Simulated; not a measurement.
**Molecular dynamics of ZrRuSi in the ZrNiAl-type structure**

Method: PBE, scalar-relativistic; no spin polarisation; PAW, 420 eV, 3×3×4 k-mesh, Gaussian smearing of 0.05 eV; PAW files: the program's generated set soft_2.

The compound is reported in the structure type of the start.

A 1×1×1 supercell of the relaxed crystal (9 atoms) starts from its ideal positions with Maxwell–Boltzmann velocities for 1200 K; NVT with a Nosé–Hoover thermostat, time step 2.0 fs.

```xyz
9
Lattice="6.732 0.000 0.000 -3.366 5.830 0.000 0.000 0.000 3.764" Properties=species:S:1:pos:R:3 pbc="T T T"
Zr    3.974    0.000    1.882
Zr   -1.987    3.441    1.882
Zr    1.379    2.389    1.882
Ru    0.000    3.887    0.000
Ru    3.366    1.943    0.000
Ru    0.000    0.000    1.882
Si    1.671    0.000    0.000
Si   -0.835    1.447    0.000
Si    2.531    4.383    0.000
```

**Question.** How do temperature, potential energy and pressure develop over the first steps?

**Answer.** Kinetic energy flows into the lattice: the temperature goes from 1200 K to a minimum of 261 K at 30 fs and stands at 685 K after 60 fs, with the potential energy 69 meV/atom over the start. Starting from the bottom of their wells, the modes swing together and trade kinetic for potential energy, and the thermostat adds or takes energy besides: kinetic plus potential energy has changed by 10 meV/atom at the last step. The run is far too short for thermal averages. The temperature counts 3N − 3 degrees of freedom, and the pressure holds the kinetic part.

```tsv
t (fs)	T (K)	E_pot − E_pot(0) (meV/atom)	P (GPa)	rms shift (Å)	drift of the conserved energy (meV/atom)
0.0	1200	0.0	1.13	0.000	0.00
4.0	1160	4.6	1.22	0.029	0.00
8.0	1048	17.5	1.56	0.058	0.03
12.0	880	37.0	2.08	0.083	0.08
16.0	684	59.6	2.67	0.106	0.15
20.0	497	81.4	3.22	0.124	0.21
24.0	352	98.3	3.63	0.137	0.25
28.0	273	107.7	3.84	0.145	0.27
32.0	267	108.6	3.82	0.148	0.25
36.0	326	102.2	3.60	0.148	0.20
40.0	426	91.3	3.25	0.146	0.15
44.0	538	79.4	2.86	0.144	0.10
48.0	634	69.5	2.49	0.142	0.07
52.0	696	63.9	2.24	0.144	0.05
56.0	713	63.9	2.11	0.149	0.06
60.0	685	69.0	2.13	0.156	0.09
```

Positions (Å) and forces (eV/Å) at t = 48.0 fs:

```xyz
9
Lattice="6.732 0.000 0.000 -3.366 5.830 0.000 0.000 0.000 3.764" Properties=species:S:1:pos:R:3:forces:R:3 pbc="T T T"
Zr    3.942    0.039    1.733    0.229   -0.965    1.504
Zr   -1.974    3.480    1.878   -0.187   -0.687    0.144
Zr    1.439    2.490    1.909   -0.491   -1.014    0.090
Ru   -0.080    3.931    0.037    0.883    0.580   -0.395
Ru    3.502    1.775    0.118   -1.329    1.327   -1.356
Ru   -0.079    0.000    1.836    0.424   -0.164    0.513
Si    1.524   -0.088   -0.027    0.369    0.864   -0.054
Si   -0.751    1.532   -0.005    0.158   -0.344   -0.026
Si    2.543    4.257    0.049   -0.056    0.404   -0.419
```

The k-mesh is coarse, so small energy differences aren't converged.

Cost: the run behind this (9 atoms in its input) took 1.9 min of wall time on 8 threads (processor not recorded). Launch command: `dft run input.yaml --threads 8 --pin off --max-ram 12288MiB --backend cpu --events-out ev --progress --plain --runs-dir out`. The program was a development build.
